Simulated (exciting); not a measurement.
Something may be wrong with this exciting sodium calculation of SnS.

File input.xml:

```xml
<input>
  <title>SnS</title>
  <structure speciespath="./" tshift="false" cartesian="true">
    <crystal scale="1.88972612463">
      <basevect>2.285230000000 -2.759520000000 0.000000000000</basevect>
      <basevect>2.285230000000 2.759520000000 0.000000000000</basevect>
      <basevect>0.000000000000 0.000000000000 3.613760000000</basevect>
    </crystal>
    <species speciesfile="Sn.xml" rmt="3.85">
      <atom coord="0.000000000000 0.000000000000 0.000000000000"/>
    </species>
    <species speciesfile="S.xml" rmt="3.25">
      <atom coord="4.318458831779 0.000000000000 3.414508340064"/>
    </species>
  </structure>
  <groundstate do="fromscratch" ngridk="5 5 4" rgkmax="6.5" gmaxvr="14" lmaxapw="10" lmaxmat="10" lmaxvr="8" stype="Methfessel-Paxton 1" swidth="0.00183747" nempty="46" ValenceRelativity="iora*" epsengy="1e-05" epspot="1e-05" maxscl="75" outputlevel="normal">
    <libxc exchange="XC_GGA_X_OPTX" correlation="XC_GGA_C_LYP"/>
    <spin spinorb="true"/>
  </groundstate>
  <properties>
    <dos nwdos="400" winddos="-0.6 0.5" inttype="tetra" ngrdos="100" nsmdos="2" lmirep="true"/>
  </properties>
</input>
```

Potentials or basis: all-electron LAPW+lo, shipped species files, valence relativity iora*.

Command:

```console
$ OMP_NUM_THREADS=1 exciting_smp
```

Output:

```text
Error(checkmt): muffin-tin spheres overlap between
                   species    2 atom    1 and
                   species    1 atom    1

   Sum of muffin-tin radii :    7.1000
   Distance between atoms  :    5.5053

   Please check, and possibly reduce, the input (or default) values
   of the attribute ''rmt'' inside the element ''species''
   for species    2 and    1

   See link:
```

**Question.** Diagnose the run.

**Answer.** The program refused the input. The input holds a flaw that was put in on purpose: muffin-tin spheres overlap (rmt = Sn 3.85, S 3.25).

Timing: the exciting run behind this (2 atoms in its input) lasted 0.03 s of wall time on one thread of Intel Xeon Platinum 8259CL (Skylake/Cascade Lake). The host was shared, so the time is rough.
